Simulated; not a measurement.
All numbers below come from DFT PBE, scalar-relativistic, plane waves, PAW. All cells share a 420 eV cutoff and Γ-centred k meshes spaced about 0.3 Å⁻¹ or finer (0.25 for metals, 2π included). These runs have no spin polarisation.

All energies are static (0 K, no zero-point motion).

Compare these two cells of NbHg3Sb4, each relaxed at this level.

A.

```cif
data_structure
_symmetry_space_group_name_H-M 'P4/mmm'
_symmetry_Int_Tables_number 123
_cell_length_a 3.6957
_cell_length_b 3.6957
_cell_length_c 14.4217
_cell_angle_alpha 90.000
_cell_angle_beta 90.000
_cell_angle_gamma 90.000
_cell_volume 196.97
loop_
_atom_site_label
_atom_site_type_symbol
_atom_site_symmetry_multiplicity
_atom_site_Wyckoff_symbol
_atom_site_fract_x
_atom_site_fract_y
_atom_site_fract_z
_atom_site_occupancy
Nb1 Nb 1 a 0.00000 0.00000 0.00000 1
Hg1 Hg 2 g 0.00000 0.00000 0.23416 1
Hg2 Hg 1 b 0.00000 0.00000 0.50000 1
Sb1 Sb 2 h 0.50000 0.50000 0.10227 1
Sb2 Sb 2 h 0.50000 0.50000 0.36309 1
```

B.

```cif
data_structure
_symmetry_space_group_name_H-M 'P4/mmm'
_symmetry_Int_Tables_number 123
_cell_length_a 8.2897
_cell_length_b 8.2897
_cell_length_c 3.5324
_cell_angle_alpha 90.000
_cell_angle_beta 90.000
_cell_angle_gamma 90.000
_cell_volume 242.74
loop_
_atom_site_label
_atom_site_type_symbol
_atom_site_symmetry_multiplicity
_atom_site_Wyckoff_symbol
_atom_site_fract_x
_atom_site_fract_y
_atom_site_fract_z
_atom_site_occupancy
Nb1 Nb 1 a 0.00000 0.00000 0.00000 1
Hg1 Hg 2 f 0.00000 0.50000 0.00000 1
Hg2 Hg 1 d 0.50000 0.50000 0.50000 1
Sb1 Sb 4 k 0.80694 0.80694 0.50000 1
```

Question: Which would you expect to be lower, and how large is the difference?

Answer: B is lower, by 7 meV/atom. A has Nb and Hg ordered on caesium chloride sites, space group P4/mmm (No. 123), 24.6 Å³/atom and no gap on its mesh; B has space group P4/mmm (No. 123), 30.3 Å³/atom and no gap. Counting Sb atoms around Hg and Nb (those within 1.25 times the shortest such distance or 1.15 times the sum of covalent radii; the shortest distance is added where it is long for a bond; a slash parts the counts of unlike sites), A has Nb 8, Hg 8 from 3.2 Å/8 from 3.3 Å and B has Nb 8, Hg 4 from 3.6 Å/8 from 3.5 Å. A holds Sb–Sb pairs (shortest 2.95 Å); in B the shortest Sb–Sb distance is 3.20 Å, near bonding range too. The lower one is the more open, so pressure narrows the difference. Even the lower one lies +0.11 eV/atom against the reference forms of the elements (uncorrected), so neither is stable at this level. In A, Nb is surrounded by 8 Sb at 3.00 Å, 2 Hg at 3.38 Å and 4 Nb at 3.70 Å; around Hg on a site of symmetry 4mm lie 8 Sb at 3.21–3.23 Å, 1 Nb at 3.38 Å and 5 Hg at 3.70–3.83 Å; Sb on its first site has 1 Sb at 2.95 Å, 4 Nb at 3.00 Å, 4 Hg at 3.23 Å and 5 Sb at 3.70–3.76 Å; 2 more sites not described. In B, Nb has 8 Sb at 2.87 Å, 2 Nb at 3.53 Å and 4 Hg at 4.14 Å; Hg on a site of symmetry mmm has 8 Sb at 3.49 Å, 2 Hg at 3.53 Å, 2 Nb at 4.14 Å and 4 Hg at 4.51 Å; Sb has 2 Nb at 2.87 Å, 2 Sb at 3.20 Å, 5 Hg at 3.49–3.60 Å and 2 Sb at 3.53 Å; 1 more site not described. Both come from trial cells of a structure search.

For metals, differences of a few meV/atom aren't resolved. Spin–orbit coupling, which can matter for Hg and Sb, is left out. Trial moments fell under 0.15 μB along the way in P4/mmm; another start might hold them. B has imaginary phonons (to 40i cm⁻¹ on its k mesh, which matters in a metal), so it may be a saddle point. Other cells relaxed within their symmetry can be saddle points.

Wall time of the runs, where recorded: PBE single point (2 runs, 8 atoms), 50 to 72 s each on one thread; PBE cell relaxation (2 runs, 8 atoms), 3.3 to 3.6 min each on one thread; PBE phonon run, 15 min on 3 threads. They ran on Arm Neoverse V1. Launch command of the longest: `dft run input.yaml --threads 3 --pin off --max-ram 7680MiB --backend cpu --events-out ev --progress --plain --runs-dir out`. Each time covers all that its run computed. The hosts were shared, so the times are rough. The program was a development build.
